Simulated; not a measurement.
## Si$_{3}$Ge: vibrational free energy, entropy and heat capacity

Level of theory: DFT PBE, scalar-relativistic, plane waves, PAW. Plane waves to 420 eV; Γ-centred k mesh 10×10×6; fixed occupations. No spin polarisation. Phonons by linear response, acoustic sum rule imposed.

Relaxed structure:
```xyz
4
Lattice="3.9124 0.0000 0.0000 0.0000 3.9124 0.0000 0.0000 0.0000 5.5321" Properties=species:S:1:pos:R:3 pbc="T T T"
Si    0.0000    1.9562    4.1166
Si    1.9562    0.0000    1.4155
Si    1.9562    1.9562    2.7660
Ge    0.0000    0.0000    0.0000
```

The structure comes from a generated guess, relaxed at this level; another structure or a mixture of phases may lie lower. The q mesh is coarse, so values between its points are rough.

Force constants from linear response on a 2×2×1 q mesh, interpolated to a fine mesh.

Phonon density of states, in bins of 10 cm⁻¹:
```json
{"bin centre (cm⁻¹)": "5", "share of modes (%)": "0.0"}
{"bin centre (cm⁻¹)": "15", "share of modes (%)": "0.0"}
{"bin centre (cm⁻¹)": "25", "share of modes (%)": "0.1"}
{"bin centre (cm⁻¹)": "35", "share of modes (%)": "0.2"}
{"bin centre (cm⁻¹)": "45", "share of modes (%)": "0.4"}
{"bin centre (cm⁻¹)": "55", "share of modes (%)": "0.6"}
{"bin centre (cm⁻¹)": "65", "share of modes (%)": "1.0"}
{"bin centre (cm⁻¹)": "75", "share of modes (%)": "1.3"}
{"bin centre (cm⁻¹)": "85", "share of modes (%)": "1.8"}
{"bin centre (cm⁻¹)": "95", "share of modes (%)": "2.9"}
{"bin centre (cm⁻¹)": "105", "share of modes (%)": "3.7"}
{"bin centre (cm⁻¹)": "115", "share of modes (%)": "3.4"}
{"bin centre (cm⁻¹)": "125", "share of modes (%)": "4.5"}
{"bin centre (cm⁻¹)": "135", "share of modes (%)": "6.2"}
{"bin centre (cm⁻¹)": "145", "share of modes (%)": "2.4"}
{"bin centre (cm⁻¹)": "155", "share of modes (%)": "2.5"}
{"bin centre (cm⁻¹)": "165", "share of modes (%)": "3.4"}
{"bin centre (cm⁻¹)": "175", "share of modes (%)": "0.5"}
{"bin centre (cm⁻¹)": "185", "share of modes (%)": "0.4"}
{"bin centre (cm⁻¹)": "195", "share of modes (%)": "0.4"}
{"bin centre (cm⁻¹)": "205", "share of modes (%)": "0.5"}
{"bin centre (cm⁻¹)": "215", "share of modes (%)": "0.8"}
{"bin centre (cm⁻¹)": "225", "share of modes (%)": "1.1"}
{"bin centre (cm⁻¹)": "235", "share of modes (%)": "1.3"}
{"bin centre (cm⁻¹)": "245", "share of modes (%)": "1.5"}
{"bin centre (cm⁻¹)": "255", "share of modes (%)": "1.3"}
{"bin centre (cm⁻¹)": "265", "share of modes (%)": "2.7"}
{"bin centre (cm⁻¹)": "275", "share of modes (%)": "3.0"}
{"bin centre (cm⁻¹)": "285", "share of modes (%)": "1.7"}
{"bin centre (cm⁻¹)": "295", "share of modes (%)": "0.4"}
{"bin centre (cm⁻¹)": "305", "share of modes (%)": "0.0"}
{"bin centre (cm⁻¹)": "315", "share of modes (%)": "0.0"}
{"bin centre (cm⁻¹)": "325", "share of modes (%)": "0.1"}
{"bin centre (cm⁻¹)": "335", "share of modes (%)": "0.5"}
{"bin centre (cm⁻¹)": "345", "share of modes (%)": "1.7"}
{"bin centre (cm⁻¹)": "355", "share of modes (%)": "4.1"}
{"bin centre (cm⁻¹)": "365", "share of modes (%)": "3.2"}
{"bin centre (cm⁻¹)": "375", "share of modes (%)": "6.3"}
{"bin centre (cm⁻¹)": "385", "share of modes (%)": "3.6"}
{"bin centre (cm⁻¹)": "395", "share of modes (%)": "4.0"}
{"bin centre (cm⁻¹)": "405", "share of modes (%)": "1.2"}
{"bin centre (cm⁻¹)": "415", "share of modes (%)": "0.3"}
{"bin centre (cm⁻¹)": "425", "share of modes (%)": "2.5"}
{"bin centre (cm⁻¹)": "435", "share of modes (%)": "3.8"}
{"bin centre (cm⁻¹)": "445", "share of modes (%)": "4.0"}
{"bin centre (cm⁻¹)": "455", "share of modes (%)": "7.3"}
{"bin centre (cm⁻¹)": "465", "share of modes (%)": "5.4"}
{"bin centre (cm⁻¹)": "475", "share of modes (%)": "1.9"}
```

Task: How much zero-point energy does an atom carry?

Result: 53.3 meV.

Task: How large are the vibrational entropy and heat capacity at 300 K?

Result: S = 2.78 k_B and C_V = 2.51 k_B per atom, 84 % of the Dulong–Petit value.

Task: Tabulate them against temperature.

Result:
```csv
T (K),F_vib (meV/atom),S (k_B/atom),C_V (k_B/atom)
100,51.1,0.73,1.13
200,40.0,1.84,2.08
300,20.0,2.78,2.51
400,-7.3,3.53,2.70
500,-40.4,4.14,2.80
600,-78.4,4.66,2.86
700,-120.6,5.10,2.90
800,-166.2,5.49,2.92
900,-215.1,5.84,2.94
1000,-266.7,6.15,2.95
```

Timing: the PBE phonon run behind this took 12 min on one thread of Intel Xeon at 2.7 GHz, with a peak memory of 2 GiB. Command: `dft run input.yaml --threads 1 --pin off --max-ram 2560MiB --backend cpu --events-out ev --progress --plain --runs-dir out`. The host was shared, and the program was a development build.
